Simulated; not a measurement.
## Relaxing titanium (fcc)

Theory: DFT, LDA (PW92), plane waves (420 eV) with PAW, scalar-relativistic. The PAW files were generated under PBE, with cores re-solved for the functional.

k-point mesh 13×13×13, Fermi-Dirac smearing 0.1 eV, no spin polarisation. Cell and atoms relax.

Starting structure:

```cif
data_structure
_symmetry_space_group_name_H-M 'P 1'
_symmetry_Int_Tables_number 1
_cell_length_a 2.9229
_cell_length_b 2.9229
_cell_length_c 2.9229
_cell_angle_alpha 60.000
_cell_angle_beta 60.000
_cell_angle_gamma 60.000
_cell_volume 17.66
loop_
_atom_site_label
_atom_site_type_symbol
_atom_site_fract_x
_atom_site_fract_y
_atom_site_fract_z
_atom_site_occupancy
Ti1 Ti 0.00000 0.00000 0.00000 1
```

What cell does the relaxation end in?

Fm-3m with a = 4.005 Å; 16.06 Å³ per atom against 17.66 at the start (-9.1 %).

How much energy does the relaxation gain?

52.5 meV per atom.

Path of the relaxation (the plane waves are chosen anew near the end, which can shift the energy a little):

| step | E − E(final) (meV/atom) | V (Å³/atom) | P (GPa) | max force (eV/Å) |
| --- | --- | --- | --- | --- |
| 0 | 52.52 | 17.658 | -9.80 | 0.000 |
| 1 | 17.19 | 15.232 | 7.05 | 0.000 |
| 2 | 0.07 | 16.161 | -0.74 | 0.000 |
| 3 | -0.18 | 16.068 | -0.04 | 0.000 |
| 4 | 0.00 | 16.068 | -0.07 | 0.000 |
| 5 | 0.00 | 16.059 | 0.00 | 0.000 |
| 6 | 0.00 | 16.059 | 0.00 | 0.000 |

Cost: the run behind this needed 3.8 s of wall time on 2 threads of Arm Neoverse V1. The host was shared, and the program was a development build.
